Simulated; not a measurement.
Method: DFT PBE, scalar-relativistic, plane waves, PAW. All cells share a 420 eV cutoff and Γ-centred k meshes spaced at most about 0.3 Å⁻¹ (about 0.25 or finer for metals, 2π included). No spin polarisation in the final relaxations.

All energies are static (0 K, no zero-point motion).

Two relaxed structures of AlB3Sb4:

1.

```
CELL_PARAMETERS angstrom
3.84168 0.00000 0.00000
-1.92084 3.32699 0.00000
0.00000 0.00000 13.06615
ATOMIC_POSITIONS crystal
Al 0.66667 0.33333 0.75566
B 0.66667 0.33333 0.25091
B 0.33333 0.66667 0.01814
B 0.33333 0.66667 0.48316
Sb 0.66667 0.33333 0.42733
Sb 0.66667 0.33333 0.96150
Sb 0.33333 0.66667 0.19464
Sb 0.33333 0.66667 0.65886
```

2.

```
CELL_PARAMETERS angstrom
-2.76784 2.76784 5.49286
2.76784 -2.76784 5.49286
2.76784 2.76784 -5.49286
ATOMIC_POSITIONS crystal
Al 0.50000 0.50000 0.00000
B 0.75000 0.25000 0.50000
B 0.25000 0.75000 0.50000
B 0.00000 0.00000 0.00000
Sb 0.09337 0.64047 0.00000
Sb 0.64047 0.09337 0.00000
Sb 0.35953 0.35953 0.45290
Sb 0.90663 0.90663 0.54710
```

Question: Which is lower in energy, and by how much?

Answer: Cell 2 is lower, by 19 meV/atom. Cell 1 has Al and B ordered on wurtzite sites, space group P3m1 (No. 156), 20.9 Å³/atom and no gap on its mesh; cell 2 has Al and B ordered on zinc blende sites, space group I-42m (No. 121), 21.0 Å³/atom and a gap of 0.30 eV. Even the lower one lies +0.36 eV/atom against the reference forms of the elements (uncorrected), so neither is stable at this level. In cell 1, around Al lie 4 Sb at 2.55–2.69 Å; B on its first site has 4 Sb at 2.31–2.34 Å; around Sb on its first site lie 4 B at 2.31–2.33 Å; 5 more sites not described. In cell 2, Al has 4 Sb at 2.59 Å; B on a site of symmetry -4 has 4 Sb at 2.35 Å; Sb has 3 B at 2.30–2.35 Å and 1 Al at 2.59 Å; 1 more site not described. Both come from invented guesses. A third cell relaxed alike, in P-4m2, lies 8 meV/atom below the lower of the two.

These runs have no spin–orbit coupling, which can matter for Sb. Kohn–Sham gaps at this level usually fall short of measured ones. The missing spin–orbit coupling can work the other way here. Cells relaxed within their symmetry can be saddle points.

Run times: 3 of the runs behind this (PBE cell relaxation; inputs of 8 atoms) took 89 s to 2.1 min of wall time each, on one thread of Intel Xeon 6975P-C (Granite Rapids). Launch command: `dft run input.yaml --threads 1 --pin off --max-ram 2560MiB --backend cpu --events-out ev --progress --plain --runs-dir out`. The hosts were shared, and the program was a development build.
